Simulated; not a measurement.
# SrZrO3 (cubic perovskite sites, Pm-3m): zone-centre phonons and dielectric response

Perturbation theory with PBEsol in a PAW code on the PBEsol cell, ground state and force constants on a 6×6×6 mesh. All values are calculated for a non-magnetic cell, which may be hypothetical.

The symmetry is Pm-3m (No. 221, cubic); a = 4.130 Å in the conventional setting, 14.09 Å³ an atom. Sr has 12 O at 2.92 Å; Zr has 6 O at 2.06 Å; O has 2 Zr at 2.06 Å and 4 Sr at 2.92 Å.

```xyz
5
Lattice="4.1299 0.0000 0.0000 0.0000 4.1299 0.0000 0.0000 0.0000 4.1299" Properties=species:S:1:pos:R:3 pbc="T T T"
Sr    0.0000    0.0000    0.0000
Zr    2.0650    2.0650    2.0650
O     2.0650    0.0000    2.0650
O     2.0650    2.0650    0.0000
O     0.0000    2.0650    2.0650
```

Optical modes without the longitudinal term (negative means imaginary):
```json
{"ω (cm⁻¹)": "-85", "degeneracy": "3", "IR intensity, summed over the level ((D/Å)²/amu)": "48.21"}
{"ω (cm⁻¹)": "87", "degeneracy": "3", "IR intensity, summed over the level ((D/Å)²/amu)": "0.00"}
{"ω (cm⁻¹)": "191", "degeneracy": "3", "IR intensity, summed over the level ((D/Å)²/amu)": "37.39"}
{"ω (cm⁻¹)": "566", "degeneracy": "3", "IR intensity, summed over the level ((D/Å)²/amu)": "78.74"}
```

One optical level at Γ is imaginary (85i cm⁻¹, printed negative): the cell isn't a minimum and would distort. Of the real levels 2 are infrared active, the strongest at 566 cm⁻¹.

ε∞: 4.63 in all directions. Born charges, averaged over directions: Sr +2.57, Zr +6.00, O -2.86 e. The program notes that the ground state's band table doesn't vouch for all the bands that the response reads.

For comparison, on the r2SCAN cell the mean ε∞ is 4.20 with r2SCAN (ground state on 6×6×6; least gap 3.90 eV).

Timing: 7 timed runs behind this took 1.8 to 39 s of wall time each (median 4.8 s), on 2 threads of AMD EPYC 7R13 (Zen 3), plus one NVIDIA H100 GPU for 2 of the runs. Of these: PBE band structure (5 atoms), 1.8 s on 2 threads; PBE relaxation (5 atoms), 4.8 s on 2 threads; PBEsol relaxation (5 atoms), 4.8 s on 2 threads; PBEsol phonon run, 39 s on one NVIDIA H100 GPU, with 2 threads. Each time covers all that its run computed. The hosts were shared, so the times are rough. The program was a development build.
